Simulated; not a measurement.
Computed with DFT PBE, scalar-relativistic, plane waves, PAW. All cells share a 420 eV cutoff and Γ-centred k meshes spaced at most about 0.3 Å⁻¹ (about 0.25 or finer for metals, 2π included). No spin polarisation in the final relaxations.

These are static total energies at zero pressure.

Compare these two cells of IrRu5, each relaxed at this level.

A.

Space group P4/mmm (No. 123). a = 2.698 Å, b = 2.698 Å, c = 11.479 Å, α = 90.00°, β = 90.00°, γ = 90.00°
```
atom  site  symmetry       x       y       z
  Ru    2g       4mm  0.0000  0.0000  0.8336
  Ru    1c     4/mmm  0.5000  0.5000  0.0000
  Ru    2h       4mm  0.5000  0.5000  0.3312
  Ir    1b     4/mmm  0.0000  0.0000  0.5000
```

B.

Space group Pmmm (No. 47). a = 2.699 Å, b = 3.822 Å, c = 8.102 Å, α = 90.00°, β = 90.00°, γ = 90.00°
```
atom  site  symmetry       x       y       z
  Ru    2t       mm2  0.5000  0.5000  0.1693
  Ru    2q       mm2  0.0000  0.0000  0.3348
  Ru    1h       mmm  0.5000  0.5000  0.5000
  Ir    1a       mmm  0.0000  0.0000  0.0000
```

Problem. Which placement of the atoms is lower in energy, and by how much?

Solution. B is lower, by 7 meV/atom. The two share one framework of sites and differ in which element sits where. A has Ru and Ir ordered on fcc sites, space group P4/mmm (No. 123), 13.9 Å³/atom and no gap on its mesh; B has Ru and Ir ordered on fcc sites, space group Pmmm (No. 47), 13.9 Å³/atom and no gap. Counting all near atoms (those within 1.25 times the shortest distance at each site), A and B both have Ru 12, Ir 12. Even the lower one lies +0.06 eV/atom against the reference forms of the elements (uncorrected), so neither is stable at this level. Both come from invented guesses. A third cell relaxed alike, in P-6m2, lies 76 meV/atom below the lower of the two.

The k mesh leaves some 4 meV/atom of noise in the energy of each metallic cell. These runs have no spin–orbit coupling, which can matter for Ir. Cells relaxed within their symmetry can be saddle points.

Time and hardware: 3 of the runs behind this (PBE cell relaxation; inputs of 6 atoms) needed 4.4 to 11 min of wall time each, on one thread of Intel Xeon at 2.5 GHz (Skylake/Cascade Lake). Launch command: `dft run input.yaml --threads 1 --pin off --max-ram 2560MiB --backend cpu --events-out ev --progress --plain --runs-dir out`. The hosts were shared, and the program was a development build.
